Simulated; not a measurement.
## 17O NMR of the central transition in ZnP₂O₆

Cell: a diffraction structure from the COD, its atoms then relaxed with PBE in this cell.

```cif
data_ZnP2O6
_symmetry_space_group_name_H-M 'C2/c'
_symmetry_Int_Tables_number 15
_cell_length_a 9.7340
_cell_length_b 8.8890
_cell_length_c 4.9630
_cell_angle_alpha 90.000
_cell_angle_beta 108.490
_cell_angle_gamma 90.000
loop_
_atom_site_label
_atom_site_type_symbol
_atom_site_symmetry_multiplicity
_atom_site_Wyckoff_symbol
_atom_site_fract_x
_atom_site_fract_y
_atom_site_fract_z
Zn Zn 4 e 0.5000 0.6182 0.7500
P P 8 f 0.7120 0.9094 0.7377
O7 O 8 f 0.3554 0.9899 0.5417
O11 O 8 f 0.8752 0.9257 0.8393
O15 O 8 f 0.6488 0.7554 0.6811
```

One atom of each set is listed; the run and its k-mesh use a cell of 18 atoms with edges of 6.59, 6.59, 4.96 Å.

The numbers come from a DFT calculation (r2SCAN, plane waves and PAW, scalar-relativistic, 500 eV cutoff, Γ-centred 4×4×5 k-points, Fermi–Dirac smearing 0.02 eV).

17O has I = 5/2 and Q = -25.58 mb (Pyykkö 2018); at 35.2 T its Larmor frequency is ν₀ = 203.3 MHz. Only the quadrupole interaction is simulated: positions count from each site's isotropic chemical shift, and J coupling is left out, as are shift anisotropy and dipolar coupling, which fast spinning averages.

**Question.** What does the 17O spectrum (fast magic-angle spinning) show for each site?

**Answer.** 

| site | first shell | C_Q (MHz) | η | P_Q (MHz) | δ_QIS (ppm) | breadth (kHz) |
| --- | --- | --- | --- | --- | --- | --- |
| O7 | 2 P at 1.61 Å, angle 134° | -8.84 | 0.37 | 9.04 | -11.9 | 5.58 |
| O11 | 1 P at 1.51 Å, 2 Zn at 2.05–2.22 Å | -5.91 | 0.50 | 6.15 | -5.49 | 2.59 |
| O15 | 1 P at 1.49 Å, 1 Zn at 2.00 Å, angle 144° | -6.25 | 0.16 | 6.28 | -5.73 | 2.61 |

δ_QIS = −(ν_Q²/30ν₀²)[I(I+1) − 3/4](1 + η²/3) × 10⁶ ppm with ν_Q = 3|C_Q|/[2I(2I−1)]; it falls as 1/B₀² in ppm, and the breadth as 1/B₀ in kHz.

At O7 V_zz runs parallel to the line that joins its two neighbours (within 2°). At O11 V_zz points along its shortest bond, to P (within 6°). At O15 V_zz points along the shorter of its two bonds, to P (within 8°).

The largest force is 0.6 eV/Å, so the atoms aren't at the calculated equilibrium and relaxing them would move these values.

Cost: the run behind this (18 atoms in its input) took 71 s of wall time on one thread of Arm Neoverse V2. Launch command: `dft run input.yaml --threads 1 --pin off --max-ram 3072MiB --backend cpu --events-out ev --progress --plain --runs-dir out`. The host was shared, and the program was a development build.
